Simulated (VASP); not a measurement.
HfGe2:

```xyz
6
Lattice="1.9050 -7.5000 0.0000 1.9050 7.5000 0.0000 0.0000 0.0000 3.7800" Properties=species:S:1:pos:R:3 pbc="T T T"
Hf    1.9050    5.9700    2.8350
Hf    1.9050   -5.9700    0.9450
Ge    1.9050    3.8100    0.9450
Ge    1.9050   -3.8100    2.8350
Ge    1.9050    0.8100    2.8350
Ge    1.9050   -0.8100    0.9450
```

The cell was built by a generator and needn't be a form met in nature.

```yaml
Program: VASP 6.6.1
Task: relaxation of cell and atoms
Functional: PBE
Potentials_or_basis: VASP PAW PBE potentials, release 64 (Hf_pv, Ge_d)
Cutoff: 520 eV
k_mesh: 5 × 5 × 5
Occupations: gaussian, width 0.15 eV
Spin: no spin polarisation
```

At the start: pressure 1.3 GPa; volume 18.00 Å³/atom.

**Question.** How do energy, volume and symmetry change on relaxing?

**Answer.** Over 16 steps the energy falls by 26.1 meV/atom and the volume is 18.21 Å³/atom (+1.1 %); space group Cmcm (No. 63, to 0.05 Å).

The path:
```tsv
step	energy change (eV)	largest force (eV/Å)	pressure (GPa)	volume (Å³)
1	0.0000	1.1228	1.34	108.01
2	-0.1054	0.4807	-1.64	110.38
3	-0.1139	0.3221	-1.24	111.10
4	-0.1025	0.1503	-3.74	112.57
5	-0.1144	0.2691	-5.02	111.56
6	-0.1145	0.3195	-1.95	111.28
7	-0.1146	0.2441	-2.89	111.43
8	-0.1430	0.2457	0.41	107.73
9	-0.1499	0.1565	1.81	108.86
10	-0.1473	0.1811	-0.30	109.53
11	-0.1488	0.1382	0.22	109.28
12	-0.1491	0.1464	-0.61	109.24
13	-0.1497	0.1389	0.26	109.05
14	-0.1496	0.1545	0.12	109.10
15	-0.1542	0.0777	-0.36	109.16
16	-0.1563	0.0298	-0.44	109.25
```

Final structure:
```cif
data_structure
_symmetry_space_group_name_H-M 'P 1'
_symmetry_Int_Tables_number 1
_cell_length_a 7.7621
_cell_length_b 7.7621
_cell_length_c 3.7694
_cell_angle_alpha 90.000
_cell_angle_beta 90.000
_cell_angle_gamma 151.247
_cell_volume 109.25
loop_
_atom_site_label
_atom_site_type_symbol
_atom_site_fract_x
_atom_site_fract_y
_atom_site_fract_z
_atom_site_occupancy
Hf1 Hf 0.10400 0.89600 0.75000 1
Hf2 Hf 0.89600 0.10400 0.25000 1
Ge1 Ge 0.24948 0.75052 0.25000 1
Ge2 Ge 0.75052 0.24948 0.75000 1
Ge3 Ge 0.43827 0.56173 0.75000 1
Ge4 Ge 0.56173 0.43827 0.25000 1
```

The PBE cell relaxation behind this (6 atoms in its input) took 3.5 min of wall time on 2 MPI ranks of Intel Xeon 6975P-C (Granite Rapids). Launch command: `mpirun -np 2 vasp_std > vasp.out`. The host was shared with other jobs, which can slow a run.
